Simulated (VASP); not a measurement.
# Si: hybrid whose share of exact exchange follows its own dielectric constant

Si, Fd-3m (no. 227), 2 atoms in the cell. PBE-EpsX, share of exact exchange made self-consistent with the dielectric constant; PAW potentials Si (PBE set).

Cycles of the dielectric constant: 3.

## Input

INCAR.step1:
```
PREC     = Accurate       # precision mode
ENCUT    = 450            # plane-wave cutoff, eV
EDIFF    = 1E-8           # SCF threshold, eV
ISMEAR   = 0              # smearing method
SIGMA    = 0.02           # smearing width, eV
LREAL    = False          # projectors in reciprocal space
LASPH    = True           # aspherical terms in the spheres
GGA_COMPAT= False        
ALGO     = Normal         # electronic algorithm
NELM     = 150            # most SCF steps
ISIF     = 2              # what is computed and relaxed
LWAVE    = True           # write WAVECAR
LCHARG   = False          # write CHGCAR
GGA      = PE             # functional
LCALCEPS = True         
KPAR     = 4             
```

INCAR.step2, as INCAR.step1 but for:
```
- EDIFF = 1E-8
+ EDIFF = 1E-7
+ LHFCALC = True
+ AEXX = 0.0878
+ PRECFOCK = Fast
+ NKRED = 2
+ ISTART = 1
+ HFRCUT = -1
```

INCAR.step3, as INCAR.step2 but for:
```
- AEXX = 0.0878
+ AEXX = 0.0894
```

INCAR.step5, as INCAR.step3 but for:
```
- EDIFF = 1E-7
- LWAVE = True
- NKRED = 2
- LCALCEPS = True
+ EDIFF = 1E-6
+ LWAVE = False
```

KPOINTS:
```
k-points
0
Gamma
  4 4 4
```

KPOINTS_OPT:
```
path GXWKGLUWLK,UX
5
line-mode
reciprocal
 0.0000000000  0.0000000000  0.0000000000  G
 0.5000000000  0.0000000000  0.5000000000  X

 0.5000000000  0.0000000000  0.5000000000  X
 0.5000000000  0.2500000000  0.7500000000  W

 0.5000000000  0.2500000000  0.7500000000  W
 0.3750000000  0.3750000000  0.7500000000  K

 0.3750000000  0.3750000000  0.7500000000  K
 0.0000000000  0.0000000000  0.0000000000  G

 0.0000000000  0.0000000000  0.0000000000  G
 0.5000000000  0.5000000000  0.5000000000  L

 0.5000000000  0.5000000000  0.5000000000  L
 0.6250000000  0.2500000000  0.6250000000  U

 0.6250000000  0.2500000000  0.6250000000  U
 0.5000000000  0.2500000000  0.7500000000  W

 0.5000000000  0.2500000000  0.7500000000  W
 0.5000000000  0.5000000000  0.5000000000  L

 0.5000000000  0.5000000000  0.5000000000  L
 0.3750000000  0.3750000000  0.7500000000  K

 0.6250000000  0.2500000000  0.6250000000  U
 0.5000000000  0.0000000000  0.5000000000  X
```

POSCAR:
```
Si
1.0
    0.0000000000      2.7218511865      2.7218511865
    2.7218511865      0.0000000000      2.7218511865
    2.7218511865      2.7218511865      0.0000000000
Si
2
Direct
    0.5000000000      0.5000000000      0.5000000000
    0.7500000000      0.7500000000      0.7500000000
```

Commands (each step's output is kept before the next begins):
```
cat potpaw_PBE.64/Si/POTCAR > POTCAR
cp INCAR.step1 INCAR
mpirun -np 4 vasp_std > vasp.out
cp INCAR.step2 INCAR
mpirun -np 4 vasp_std > vasp.out
cp INCAR.step3 INCAR
mpirun -np 4 vasp_std > vasp.out
mpirun -np 4 vasp_std > vasp.out
cp INCAR.step5 INCAR
mpirun -np 4 vasp_std > vasp.out
```

## Result

- Gap, path and mesh (eV): 1.07
- Direct gap, path and mesh (eV): 3.07
- Share of exact exchange (from 1/ε∞): 0.089

Cycles:

| Step | Dielectric constant | Exact exchange | Gap on the mesh (eV) |
|---|---|---|---|
| 0 | 11.38 | - | 0.71 |
| 1 | 11.19 | 0.088 | 1.35 |
| 2 | 11.18 | 0.089 | 1.37 |
| 3 | 11.18 | 0.089 | 1.37 |

Limits: Unscreened exchange converges slowly with the k mesh, and this mesh is modest; the dielectric constant comes from finite fields on this mesh and isn't converged with it; the cycles sample the exchange on half the mesh in each direction and the last run on all of it, so only the last gap is the result.

VASP 6.6.1 took 143 s on 4 cores (Intel Xeon 6975P-C (Granite Rapids)), a shared host.
